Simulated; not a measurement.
MnSe: how much do the potentials matter?

MnSe in an antiferromagnetic state, in a typed cell, not relaxed.

```yaml
# lattice in Å, fractional positions
crystal:
  lattice:
    - [5.46000, 2.73000, 2.73000]
    - [2.73000, 5.46000, 2.73000]
    - [2.73000, 2.73000, 5.46000]
  atoms:
    - { symbol: Mn, position: [0.00000, 0.00000, 0.00000] }
    - { symbol: Mn, position: [0.50000, 0.50000, 0.50000] }
    - { symbol: Se, position: [0.25000, 0.25000, 0.25000] }
    - { symbol: Se, position: [0.75000, 0.75000, 0.75000] }
```

Method (development build): PBE; k mesh 4×4×4; fixed occupations; collinear spin from start moments 5.0, -5.0, 0.0, 0.0 μB (atoms as listed). Phonons (finite displacements) are harmonic and in cm⁻¹; i marks an unstable mode. Zone-centre lists hold the optical modes without the non-analytic term.

Caveats: coarse k mesh; soft modes or ε∞ of this crystal moved by over a tenth between k meshes, so they aren't converged.

The reference is the run on all-electron PAW datasets (no frozen core) at 3900 eV and 20.35 Å³ an atom: top Γ mode (cm⁻¹) 168; lowest Γ mode (cm⁻¹) 67.

The same calculation was made on PseudoDojo norm-conserving, GBRV ultrasoft. How far do the results move?


| potentials | cutoff (eV) | top Γ mode (cm⁻¹) | lowest Γ mode (cm⁻¹) |
| --- | --- | --- | --- |
| PseudoDojo norm-conserving | 1306 | 172 | 76 |
| GBRV ultrasoft | 544 | 169 | 70 |

The largest move among the frequencies in the table is 9.1 cm⁻¹, in the lowest Γ mode on PseudoDojo norm-conserving.
